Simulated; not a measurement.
A single-point calculation of an ordered 4-atom cell of SiGe on the diamond lattice (P2/c) with a plane-wave code, at the level PBE. The cell was relaxed with r2SCAN and then strained (xy shear, engineering strain (angle) -3.09 %), with the atoms relaxed again with r2SCAN; k points keep the names of the unstrained zone.

Input file:
```yaml
crystal:
  lattice:
    - [3.9252813527, -0.0606455969, 0.0]
    - [-0.0607275942, 3.9305886196, 0.0]
    - [0.0, 0.0, 5.5368564586]
  atoms:
    - { symbol: Si, position: [0.75, 0.0, 0.8799877308] }
    - { symbol: Si, position: [0.25, 0.0, 0.1200122692] }
    - { symbol: Ge, position: [0.25, 0.5, 0.3693836836] }
    - { symbol: Ge, position: [0.75, 0.5, 0.6306163164] }
kpoints:
  mp_grid: { grid: [6, 6, 6] }
  band_path:
    path:
      - [0.0, 0.0, 0.0]
      - [0.5, 0.0, 0.0]
      - [0.5, 0.5, 0.0]
      - [0.0, 0.5, 0.0]
      - [0.0, 0.0, 0.5]
      - [0.5, 0.0, 0.5]
      - [0.5, 0.5, 0.5]
      - [0.0, 0.5, 0.5]
    npoints: 1
hamiltonian:
  xc: pbe
scf:
  occupations: { method: fermi_dirac, width: 0.02 }
  n_extra_bands: 5
output:
  forces: true
  stress: true
  eigenvalues: true
```

Command: `dft run input.yaml --threads 4 --pin off --max-ram 3686MiB --backend cpu --events-out ev --progress --plain --runs-dir out`.

Main lines of the log:
```
Functional definition: PBE
Crystal: 4 atoms, lattice volume = 85.406 Å³
Basis set: ecut = 420 eV, 1687 PW (Γ)
Bands: 23, of which v1, the nominal top of the filled ones, is band 18 counted from 1 (17 counted from 0)
Symmetry: 4 space group operations
Space group: P2/c (ITA 13)
k-points: 80 of 216
preconditioner: auto → Resta (q_TF=auto, 2.362 Å⁻¹)  ε∞=4.6  [insulator: Δε(μ)=0.272 eV  σ=0.020 eV  ℏωp=16.1 eV]
Free energy (F): -9861.465572 eV
Fermi energy:    7.717651 eV
--- Forces (eV/Å), atoms counted from 1 ---
  atom   1  Si      0.00000      0.00000      0.08433
  atom   2  Si      0.00000      0.00000    -0.08433
  atom   3  Ge      0.00000      0.00000    -0.07089
  atom   4  Ge      0.00000      0.00000      0.07089
--- Stress (GPa, compression-positive) ---
        2.188402       1.315037       0.000000
        1.315038       2.254934       0.000000
        0.000000       0.000000       2.300970
  P = ⅓ Tr σ = 2.2481 GPa (22.481 kbar)
--- Band table (eV; the first three rows and the last of 80) ---
  k-point 0: bands = […, -0.8368, 4.4566, 4.4645, 7.3478, 7.3923, 7.5866, 8.0809, 8.2732, 9.1265, 9.9331, …]
  k-point 1: bands = […, 0.4384, 4.5608, 4.5856, 6.4404, 6.9235, 7.1101, 7.9590, 8.6425, 9.8237, 10.0640, …]
  k-point 2: bands = […, 1.8484, 4.8741, 4.9302, 4.9619, 6.1641, 6.3010, 8.0573, 9.0075, 9.6518, 11.0001, …]
  k-point 79: bands = […, -0.4152, -0.4152, 3.5566, 3.5566, 3.6233, 3.6233, 11.6906, 11.6906, 11.9925, 11.9925, …]
```

The rows of the band table are 0: (0, 0, 0) = Γ, 1: (0, 0, 1/6), 2: (0, 0, 1/3), 79: (-1/2, -1/2, -1/2) = R.

Levels at the listed points, from bands.tsv (eV from the Fermi energy, bands near the gap, counted from 0):
```tsv
# k_distance	band_13	band_14	band_15	band_16	band_17	band_18	band_19	band_20	band_21
# fermi_ev = 7.717651
# [0, 0, 0] at k_distance = 0.000000
# [0.5, 0, 0] at k_distance = 0.800635
# [0.5, 0.5, 0] at k_distance = 1.600189
# [0, 0.5, 0] at k_distance = 2.400824
# [0, 0, 0.5] at k_distance = 3.381245
# [0.5, 0, 0.5] at k_distance = 4.181880
# [0.5, 0.5, 0.5] at k_distance = 4.981434
# [0, 0.5, 0.5] at k_distance = 5.782069
# levels_relative_to = fermi_ev
0.000	-3.261	-3.253	-0.370	-0.325	-0.131	0.363	0.555	1.409	2.215
0.801	-6.215	-4.044	-4.044	-1.712	-1.712	1.966	1.966	4.291	4.291
1.600	-8.253	-3.342	-3.342	-3.081	-3.081	0.168	0.168	0.832	0.832
2.401	-5.839	-4.132	-3.978	-1.979	-1.416	1.643	2.322	4.221	4.602
3.381	-3.962	-2.495	-2.285	-2.209	-1.962	0.519	1.023	2.710	2.904
4.182	-7.486	-1.699	-1.699	-1.444	-1.444	0.565	0.565	3.176	3.176
4.981	-8.133	-4.161	-4.161	-4.094	-4.094	3.973	3.973	4.275	4.275
5.782	-7.213	-1.940	-1.640	-1.473	-1.193	0.139	0.997	2.892	3.165
```
In order the rows are Γ, X, S, Y, Z, U, R, T.

The PBE gap is indirect, 0.27 eV (Γ to T), below the direct gap of 0.49 eV at Γ. The gap is the least over the mesh and the extra points. The mean pressure at these positions is +2.25 GPa, compression counted positive. The largest force is 0.08 eV/Å.

The calculation is spin-unpolarised, and the structure need not be a phase that has been made.

Spin-orbit coupling is left out.

Timing: the PBE single point behind this (4 atoms in its input) took 2.1 s on 4 threads (processor not recorded). The program was a development build.
